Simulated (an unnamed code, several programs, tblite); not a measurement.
Energy against volume for LaP in the zincblende structure, at fixed shape and fractional coordinates, computed by several methods (PBE and r2SCAN, where shown, with plane waves in the unnamed code); the cell shown is that of r2SCAN. It is cubic, F-43m (No. 216); conventional cell a = 6.633 Å, 36.48 Å³ an atom. Around La lie 4 P at 2.87 Å; around P lie 4 La at 2.87 Å. These are computed values for a spin-unpolarised cell that may be hypothetical; none is a measurement. Energies count from each curve's lowest point; fits are third-order Birch-Murnaghan.

```yaml
crystal:
  lattice:
    - [0.00000, 3.31641, 3.31641]
    - [3.31641, 0.00000, 3.31641]
    - [3.31641, 3.31641, 0.00000]
  atoms:
    - { symbol: La, position: [0.00000, 0.00000, 0.00000] }
    - { symbol: P, position: [0.25000, 0.25000, 0.25000] }
```

light PBE (260 eV, its own mesh), on the shape of the cell shown:
```csv
V (Å³/atom),E (meV/atom)
33.558,36.53
35.017,6.24
36.476,0.00
37.935,13.89
39.394,34.27
40.853,65.94
```
The points scatter about a smooth fit, as a low cutoff and a light mesh can make them, so no fit is quoted.

GFN2-xTB (tblite), on the shape of the cell shown, as a cluster of 64 atoms at the zone centre:
```tsv
V (Å³/atom)	E (meV/atom)
32.099	234.82
34.287	135.09
36.476	71.82
38.664	31.62
40.853	0.00
```
This method gives a far smaller gap than DFT, or none.
The lowest point is an end point, so the minimum isn't bracketed.

Problem. r2SCAN, on the shape of its own relaxed cell, gives

| V (Å³/atom) | E (meV/atom) |
| --- | --- |
| 34.287 | 21.77 |
| 35.381 | 5.19 |
| 36.476 | 0.00 |
| 37.570 | 4.74 |
| 38.664 | 18.14 |

What equilibrium volume and bulk modulus follow?

Solution. V₀ = 36.48 Å³ an atom and B₀ = 48 GPa.

Problem. PBE, on the shape of its own relaxed cell, gives
```
V (Å³/atom)  E (meV/atom)
     34.168         20.62
     35.258          4.87
     36.349          0.00
     37.439          4.59
     38.530         17.41
```
What equilibrium volume and bulk modulus follow?

Solution. V₀ = 36.34 Å³ an atom and B₀ = 46 GPa.

The runs are scalar-relativistic, without spin-orbit coupling.

Wall time of the runs, where recorded: PBE single point in the unnamed code (11 runs, 2 atoms), 0.7 to 2 s each on 2 threads; r2SCAN single point in the unnamed code (5 runs, 2 atoms), 4.6 to 4.8 s each on 2 threads. They ran on Arm Neoverse N1. The times give a sense of scale, and aren't a controlled comparison. The hosts were shared, so the times are rough. The unnamed code was a development build.
